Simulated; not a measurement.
# Cs2ReCl6 at fixed geometry

One self-consistent run on Cs2ReCl6 (a borrowed structure type, volume estimated), nothing relaxed, to see its forces and stress, its levels, and how its atoms share the electrons.

Computed, not measured: unnamed code, DFT, r2SCAN, no spin polarisation, plane waves, PAW.

**1. The structure**

Symmetry: Fm-3m, No. 225, cubic system. The conventional cell has a = 10.237 Å, b = 10.237 Å, c = 10.237 Å, α = 90.00°, β = 90.00°, γ = 90.00°. Re (site symmetry m-3m) is surrounded by 6 Cl at 2.46 Å. Around Cs (site symmetry -43m) lie 12 Cl at 3.62 Å. Cl (site symmetry 4mm) is surrounded by 1 Re at 2.46 Å.

The coordinates stand in the input below.

Its first density is an earlier solution for the same cell, read from a checkpoint.

**2. Self-consistent run**

input.yaml reads:

```yaml
crystal:
  lattice:
    - [0.0, 5.11859, 5.11859]
    - [5.11859, 0.0, 5.11859]
    - [5.11859, 5.11859, 0.0]
  atoms:
    - { symbol: Re, position: [0.0, 0.0, 0.0] }
    - { symbol: Cs, position: [0.25, 0.25, 0.25] }
    - { symbol: Cs, position: [0.75, 0.75, 0.75] }
    - { symbol: Cl, position: [0.76, 0.24, 0.24] }
    - { symbol: Cl, position: [0.24, 0.76, 0.24] }
    - { symbol: Cl, position: [0.24, 0.76, 0.76] }
    - { symbol: Cl, position: [0.76, 0.24, 0.76] }
    - { symbol: Cl, position: [0.24, 0.24, 0.76] }
    - { symbol: Cl, position: [0.76, 0.76, 0.24] }
  symmetry: { tolerance: 0.0003 }
kpoints:
  mp_grid: { grid: [6, 6, 6], shift: [0, 0, 0] }
  band_path:
    path:
      - [0.0, 0.0, 0.0]
      - [0.5, 0.0, 0.5]
      - [0.625, 0.25, 0.625]
      - [0.375, 0.375, 0.75]
      - [0.0, 0.0, 0.0]
      - [0.5, 0.5, 0.5]
      - [0.5, 0.25, 0.75]
      - [0.5, 0.0, 0.5]
    npoints: 10
magnetization:
  spin_polarized: false
scf:
  occupations: { method: gaussian, width: 0.0637 }
  lower_state_search: "off"
  max_iter: 200
hamiltonian:
  pseudopotentials: { kind: paw }
  xc: r2scan
basis:
  ecutwfc: 500
  fft_grid_basis: typed
output:
  forces: true
  stress: true
  eigenvalues: true
  bader: true
  populations: true
  elf: true
  write_potential: true
  volumetric_format: npy
  dos:
    e_range: [-12, 8]
    de: 0.05
    projected: { site_lists: { Cl: [Cl], Cs: [Cs], Re: [Re] } }
  write_density: true
checkpoint:
  read: saved_state
```

Run with:

```console
$ dft run input.yaml --threads 1 --pin off --max-ram 2560MiB --backend cpu --events-out ev --progress --plain --runs-dir out
```

Log:

```text
Warning: RAYON_NUM_THREADS=1 ignored (pool sized by the plan → 1); use --threads N
Engine: dft, aarch64-unknown-linux-gnu
Pseudopotentials: kind: paw
Pseudopotential: Re, paw, valence charge 15, recommended cutoff 500 eV (meta_gga), Re.paw
Pseudopotential: Cs, paw, valence charge 9, recommended cutoff 500 eV (meta_gga), Cs.paw
Pseudopotential: Cl, paw, valence charge 7, recommended cutoff 500 eV (meta_gga), Cl.paw
Functional definition: r2SCAN
  parameter k0 = 0.174
  parameter k1 = 0.065
  parameter a1 = 4.9479
  exchange = r2scan_x(k0 = k0, k1 = k1, a1 = a1)
  correlation = r2scan_c
Crystal: 9 atoms, lattice volume = 268.214 Å³
Basis set: ecut = 500 eV, 6855 PW (Γ), exchange–correlation on 216×216×216 points (64 copies of the dense FFT grid, shifted against one another)
Bands: 47, of which v1, the nominal top of the filled ones, is band 38 counted from 1 (37 counted from 0)
Symmetry: 48 space group operations
Space group: Fm-3m (ITA 225), of the structure as read, at distance tolerance 1.9e-3 Å
k-points: 16 of 216
Non-local potential: Re, projectors of the file, l = 0: 3, l = 1: 2, l = 2: 2, l = 3: 1
Non-local potential: Cs, projectors of the file, l = 0: 3, l = 1: 2, l = 2: 2, l = 3: 2
Non-local potential: Cl, projectors of the file, l = 0: 2, l = 1: 2, l = 2: 2
PAW form: soft (Blöchl's): semilocal exchange-correlation on the pseudo side does not see the compensation charge
PAW frozen core: Re, regenerated for the run's functional (the file was generated under x = pbe(κ = 0.804, μ = 0.2195149727645171), c = pbe(β = 0.06672455060314922))
PAW frozen core: Cs, regenerated for the run's functional (the file was generated under x = pbe(κ = 0.804, μ = 0.2195149727645171), c = pbe(β = 0.06672455060314922))
PAW frozen core: Cl, regenerated for the run's functional (the file was generated under x = pbe(κ = 0.804, μ = 0.2195149727645171), c = pbe(β = 0.06672455060314922))
PAW one-centre angular grid: Re, 590 points (default); XC on 160 Gauss nodes
PAW one-centre angular grid: Cs, 302 points (default); XC on 160 Gauss nodes
PAW one-centre angular grid: Cl, 302 points (default); XC on 160 Gauss nodes
Initial density: read from a saved state, or passed on in memory by an earlier SCF of this step, an earlier step, the calling program or the single point that the run made first
Initial wavefunctions: pseudopotential atomic-orbital guess
Functional: x = r2scan, c = r2scan; τ floored in thin density (d = 2e-4 eV/Å³)
iter 1 solved again at ethr=4.91e-6 eV; its pass at ethr=3.10e-3 eV (dr2=3.68e-3 eV) is discarded
SCF iter   1: F=-28766.758461 eV  HF=-28766.760151 eV  |F-HF|=1.69e-3  |Δ(HF+E_count)|=         —  Δρ=6.11e-4  dr2=2.57e-3  dr2_τ=1.79e-4  ethr=4.91e-6  ⟨swp⟩=3.1  Hψ=5463  notcnv=0
preconditioner: auto → LDOS  [metal: Δε(μ)=0.013 eV  Ē_g=11.076 eV  σ=0.064 eV  W_gap=0.12  n_scr=58 (ndim 8)  ℏωp=18.0 eV  f_vac=0.032  D(μ)=21.94/eV (n_scr^D=258)  β→1.0]
SCF iter   2: F=-28766.759411 eV  HF=-28766.760615 eV  |F-HF|=1.20e-3  |Δ(HF+E_count)|=   4.64e-4  Δρ=4.82e-4  dr2=1.37e-3  dr2_τ=9.13e-6  ethr=3.43e-6  ⟨swp⟩=2.0  Hψ=1220  notcnv=0
SCF iter   3: F=-28766.759478 eV  HF=-28766.760561 eV  |F-HF|=1.08e-3  |Δ(HF+E_count)|=   5.43e-5  Δρ=4.00e-4  dr2=1.21e-3  dr2_τ=8.58e-6  ethr=1.83e-6  ⟨swp⟩=1.0  Hψ=816  notcnv=0
SCF iter   4: F=-28766.760070 eV  HF=-28766.760467 eV  |F-HF|=3.96e-4  |Δ(HF+E_count)|=   9.43e-5  Δρ=2.88e-4  dr2=4.69e-4  dr2_τ=4.98e-6  ethr=1.62e-6  ⟨swp⟩=1.0  Hψ=816  notcnv=0
SCF iter   5: F=-28766.760389 eV  HF=-28766.760394 eV  |F-HF|=4.62e-6  |Δ(HF+E_count)|=   7.29e-5  Δρ=7.04e-5  dr2=1.75e-5  dr2_τ=1.02e-6  ethr=6.26e-7  ⟨swp⟩=2.0  Hψ=850  notcnv=0
SCF iter   6: F=-28766.760314 eV  HF=-28766.760314 eV  |F-HF|=2.08e-7  |Δ(HF+E_count)|=   7.96e-5  Δρ=1.21e-5  dr2=4.12e-7  dr2_τ=7.38e-8  ethr=2.33e-8  ⟨swp⟩=2.0  Hψ=1360  notcnv=0
SCF iter   7: F=-28766.760314 eV  HF=-28766.760314 eV  |F-HF|=4.60e-8  |Δ(HF+E_count)|=   3.67e-7  Δρ=2.78e-6  dr2=5.91e-8  dr2_τ=8.48e-9  ethr=1.33e-10  ⟨swp⟩=13.1  Hψ=6080  notcnv=0
SCF 1 converged in 7 iterations: F = -28766.760314 eV  dr2 = 5.91e-8
NSCF: frozen V_eff on 71 k-points
SCF converged after 7 iterations
Free energy (F): -28766.760314 eV
Harris-Foulkes:  -28766.760314 eV  (|F-HF|=4.60e-8)
Internal energy: -28766.715889 eV  (E = F + TS)
E sigma→0 (E₀):  -28766.738102 eV
Entropy (-TS):   -0.044426 eV (-4.936 meV/atom)
Fermi energy:    4.364468 eV
--- Per-component energies (eV) ---
  E_band       = -592.339677
  E_kinetic    = 1777.915048
  E_local      = -4256.350397  (includes V_loc(G=0)·N_el)
  E_nonlocal   = 280.722818
  E_hartree    = 1549.737596
  E_xc         = -1330.540221
  E_vxc        = -1414.978300  (∫ρ·V_xc dr)
  E_paw        = -22874.352740  (= ΣΔE_a)
  E_vpaw       = -151.991270  (= ΣTr[D̂ρ^β])
  E_aug_tail   = 0.000183  (compensation charges beyond the density's cutoff)
  E_vtau       = 72.852604  (kinetic-family band-sum trace: ∫τ·v_τ [+ j·A + Jᵃ·Aᵃ] dr)
  E_ewald      = -3912.658622
  E_core_change = -1.189553  (= ΣΔE_core)
  E_smearing   = -0.044426  (= −TS)
  E_closure    = -0.000000  (closes the sum)
  Σ components = -28766.760314   (vs F -28766.760314, Δ=0.00e0)
--- Forces (eV/Å), atoms counted from 1 ---
  atom   1  Re     0.00000000    -0.00000000     0.00000000
  atom   2  Cs     0.00000000     0.00000000     0.00000000
  atom   3  Cs    -0.00000000     0.00000000     0.00000000
  atom   4  Cl    -1.26933260    -0.00000000    -0.00000000
  atom   5  Cl     0.00000000    -1.26933260    -0.00000000
  atom   6  Cl     1.26933260     0.00000000    -0.00000000
  atom   7  Cl    -0.00000000     1.26933260     0.00000000
  atom   8  Cl     0.00000000     0.00000000    -1.26933260
  atom   9  Cl     0.00000000    -0.00000000     1.26933260
  max |Σ_I F_I| component: 2.22e-16 eV/Å
--- Stress (GPa, compression-positive) ---
       -3.305756       0.000000       0.000000
       -0.000000      -3.305756      -0.000000
        0.000000       0.000000      -3.305756
  P = ⅓ Tr σ = -3.3058 GPa (-33.058 kbar)
--- Band table (eV; the first three rows and the last of 16) ---
  k-point 0: bands = ["-78.4293", "-39.6075", "-39.6075", "-39.6075", "-16.7091", "-16.6777", "-11.7552", "-11.1510", "-11.1510", "-11.1510", "-11.1203", "-11.1203", "-3.4911", "-3.4911", "-3.4911", "-3.2778", "-3.2778", "-3.2778", "-1.5996", "-0.3050", "-0.3050", "0.2805", "0.2805", "0.2805", "0.2844", "0.2844", "0.2844", "1.6048", "1.6048", "1.6048", "2.0955", "2.0955", "2.0955", "2.3072", "2.3072", "2.3072", "4.2369", "4.2369", "4.2369", "7.3521", "7.3521", "9.0382", "9.3983", "9.3983", "9.8781", "10.3260", "10.3260"]
  k-point 1: bands = ["-78.4293", "-39.6075", "-39.6075", "-39.6075", "-16.7063", "-16.6791", "-11.7410", "-11.1809", "-11.1601", "-11.1601", "-11.1126", "-11.1126", "-3.4612", "-3.4612", "-3.4187", "-3.2743", "-3.2743", "-3.2389", "-1.5157", "-0.3708", "-0.3708", "0.1561", "0.2322", "0.2732", "0.2732", "0.3904", "0.3904", "1.5307", "1.5307", "1.6412", "1.8724", "2.0675", "2.0675", "2.2306", "2.2306", "2.2616", "4.2544", "4.2789", "4.2789", "7.2834", "7.2834", "9.3323", "9.6131", "9.6131", "10.0917", "10.4847", "10.5724"]
  k-point 2: bands = ["-78.4293", "-39.6075", "-39.6075", "-39.6075", "-16.6992", "-16.6836", "-11.7069", "-11.2458", "-11.1725", "-11.1725", "-11.1028", "-11.1028", "-3.3902", "-3.3902", "-3.2772", "-3.2772", "-3.2590", "-3.1621", "-1.3262", "-0.4692", "-0.4692", "-0.0404", "0.0805", "0.2626", "0.2626", "0.5737", "0.5737", "1.3903", "1.3903", "1.4188", "1.7364", "2.0198", "2.0198", "2.0658", "2.0658", "2.1480", "4.2790", "4.3509", "4.3509", "7.1637", "7.1637", "10.0270", "10.1656", "10.1656", "10.5518", "10.7211", "11.0175"]
  k-point 15: bands = ["-78.4293", "-39.6075", "-39.6075", "-39.6075", "-16.6924", "-16.6873", "-11.6676", "-11.2967", "-11.1640", "-11.1559", "-11.1554", "-11.1059", "-3.2725", "-3.2644", "-3.2285", "-3.2017", "-3.1889", "-3.1479", "-1.0909", "-0.7526", "-0.4051", "-0.1350", "0.1116", "0.2800", "0.3565", "0.4210", "0.5009", "1.3545", "1.4138", "1.4909", "1.5309", "1.6780", "1.6924", "1.7885", "1.9042", "2.1811", "4.2424", "4.4424", "4.5381", "6.7022", "7.2344", "10.9409", "10.9679", "11.0897", "11.3798", "11.5054", "11.5347"]
--- Löwdin populations: 9 sites ---
  site symbol       q [e]
     0     Re     13.9601
     1     Cs      8.2415
     2     Cs      8.2415
     3     Cl      7.3742
     4     Cl      7.3742
     5     Cl      7.3742
     6     Cl      7.3742
     7     Cl      7.3742
     8     Cl      7.3742
  spilling = 0.004157 (of n_electrons = 75.000000)
--- Bader charges: 9 sites ---
  site symbol  charge [e]  shift [e]
     0     Re      1.6908     0.0034
     1     Cs      0.8789     0.0000
     2     Cs      0.8788     0.0000
     3     Cl     -0.5747     0.0006
     4     Cl     -0.5747     0.0006
     5     Cl     -0.5747     0.0006
     6     Cl     -0.5747     0.0006
     7     Cl     -0.5747     0.0006
     8     Cl     -0.5747     0.0006
  estimated error of the sums over rays = 1.3e-4 e
```

It took 1.9 min on 1 thread of Arm Neoverse V2, shared host; peak memory 1.3 GiB.

**3. Forces on the atoms, stress on the cell**

The largest forces, with each atom's nearest neighbour:

```csv
atom,force (eV/Å),nearest,distance (Å),direction
Cl4,1.269,Re1,2.46,towards it
Cl5,1.269,Re1,2.46,towards it
Cl6,1.269,Re1,2.46,towards it
Cl7,1.269,Re1,2.46,towards it
Cl8,1.269,Re1,2.46,towards it
Cl9,1.269,Re1,2.46,towards it
```

Principal stresses (compression positive): -3.31, -3.31, -3.31 GPa; their mean, the pressure, is -3.31 GPa.

**4. Band structure**

From bands.tsv, levels at the corners of the path, in eV from the Fermi level:

```csv
point,band 37,band 38,band 39,band 40,band 41,band 42
Γ,-0.13,-0.13,-0.13,2.99,2.99,4.67
X,-0.23,0.17,0.17,2.20,2.99,6.40
U,-0.13,0.11,0.13,2.37,2.86,6.57
K,-0.13,0.11,0.13,2.37,2.86,6.57
Γ,-0.13,-0.13,-0.13,2.99,2.99,4.67
L,-0.08,0.02,0.02,2.75,2.75,6.20
W,-0.02,-0.02,0.17,2.40,2.81,6.63
X,-0.23,0.17,0.17,2.20,2.99,6.40
```

The same bands between the corners:

```
distance (1/Å)  band 39  band 40
          0.00    -0.13     2.99
          0.18    -0.06     2.83
          0.37     0.08     2.47
          0.55     0.17     2.22
          0.66     0.17     2.21
          0.72     0.16     2.25
          0.79     0.15     2.31
          0.87     0.14     2.39
          0.98     0.15     2.44
          1.09     0.15     2.43
          1.21     0.13     2.37
          1.40     0.04     2.66
          1.60    -0.03     2.82
          1.79    -0.12     2.97
          1.96    -0.11     2.96
          2.12    -0.05     2.86
          2.28     0.01     2.77
          2.43     0.02     2.74
          2.56     0.07     2.62
          2.69     0.14     2.47
          2.82     0.17     2.40
          2.92     0.17     2.35
          3.01     0.17     2.26
          3.10     0.17     2.20
```

**5. Density of states**

Counts of states in windows (eV from the Fermi level; tetrahedra), total and projected:

```csv
from,to,total,Cl p,Cs p,Re d
-4.5,-4.0,7.99,6.02,0.26,1.54
-4.0,-3.5,3.93,3.71,0.06,0.04
-3.5,-3.0,0.93,0.87,0.01,0.00
-3.0,-2.5,9.05,8.80,0.11,0.04
-2.5,-2.0,8.00,7.88,0.06,0.02
-2.0,-1.5,0.00,0.00,0.00,0.00
-1.5,-1.0,0.00,0.00,0.00,0.00
-1.0,-0.5,0.00,0.00,0.00,0.00
-0.5,0.0,2.35,0.56,0.00,1.72
0.0,0.5,3.65,1.01,0.00,2.58
0.5,1.0,0.00,0.00,0.00,0.00
1.0,1.5,0.00,0.00,0.00,0.00
1.5,2.0,0.00,0.00,0.00,0.00
2.0,2.5,0.60,0.20,0.00,0.35
2.5,3.0,3.39,1.23,0.00,1.92
3.0,3.5,0.01,0.00,0.00,0.01
```

**6. Charges**

By element, from the tables in the log (a charge is positive for electrons lost): Löwdin charges also hold the electrons that the projection spills.

```csv
element,atoms,Bader charge (e),Bader volume (Å³),Löwdin charge (e)
Re,1,+1.69,15.0,+1.04
Cs,2,+0.88,35.4,+0.76
Cl,6,-0.57,30.2,-0.37
```

Löwdin charges rest on a small set of atomic orbitals that misses 0.4 % of the electrons, so they need not add up to the cell's charge and can differ from Bader's even in sign.

**7. Fields in real space**

Maps in the plane spanned by b and c at height 0.750 along a (axes of the input's cell), one cell: b runs left to right (22 points from zero), c bottom to top (22 points), 60° apart. These are the smooth PAW fields, not the true ones near the nuclei.

Valence density. Ten steps from '0' (0.00 e/Å³) to '9' (1.85 e/Å³), finer at the low end (step k begins (100^(k/10) - 1)/99 of the way up):
```
3456654322234555532222
3567876422235778764222
3579998642235788887422
3579999864235888788742
2469908985335787368863
3357997996423688637875
3235899997422478878885
3223578886422247888875
3212345665421124678775
3211223443321122355554
2232222222222222233333
3344432111123444432222
3466664311123567654222
3578987531124689986422
3579999753124689998643
3579969974223589789864
4468966986322479909975
4457999996422358999986
5445789986421235799976
4444567776431123567765
4444445554322222345554
3445443333323333323333
```

ELF. Ten even steps from '0' (0.00) to '9' (0.90):
```
0356641000004788620000
1588987300027999995000
2799999850038999999600
1799768984018995379950
0599825998106993007992
0189975899502997003996
1048999999700599735998
3005899999720079999998
2000378888510005999997
0000003565200000268874
0012000011000120001320
0367740000002577510000
1689986200015899984000
2799999730016899998500
1699999972005899899830
0489747996003899558971
1279834998400799726984
1138987999700389987996
2114899999720058999986
2111378998610004899985
1111124676300000157753
0122110121000231001210
```

Atoms within 0.2 Å of the plane, in fractions of b and c: Cs at (0.75, 0.75), Cl at (0.24, 0.24), Cl at (0.24, 0.76), Cl at (0.76, 0.24).

Along short contacts, where the density is least:

```csv
contact,length (Å),minimum at (fraction),density (e/Å³),ELF
Re1–Cl4,2.457,0.47,0.508,0.26
Cs2–Cl4,3.621,0.50,0.056,0.03
```

**8. What came out**

| quantity | value |
| --- | --- |
| largest force | 1.269 eV/Å on Cl |
| pressure | -3.3 GPa |
| formation energy (elements from separate runs) | -1.44 eV/atom |
| character | metal |
| density of states, mean within 0.25 eV of the Fermi level | 12 per eV per cell |
| Bader charges | Re +1.69, Cs +0.88, Cl -0.57 e |

What this shows: The cell is metallic; within 0.25 eV of the Fermi level the density of states averages 12 per eV per cell, mostly Re d (72 %) and Cl p (26 %), but it varies sharply: 22 at the Fermi level itself, on this mesh. Cl feels the largest force, 1.27 eV/Å, so the positions are not relaxed. By Bader's partition Re gives up most (+1.69 e) and Cl takes most (-0.57 e). Set against separate runs on the elements (Re hcp, Cs bcc, Cl2 molecule), it forms at -1.44 eV per atom, a bound cell by that test.

Keep in mind: an odd count of electrons without spin polarisation forces a partly filled band; many states at the Fermi level without spin polarisation, so a magnetic state may lie lower.
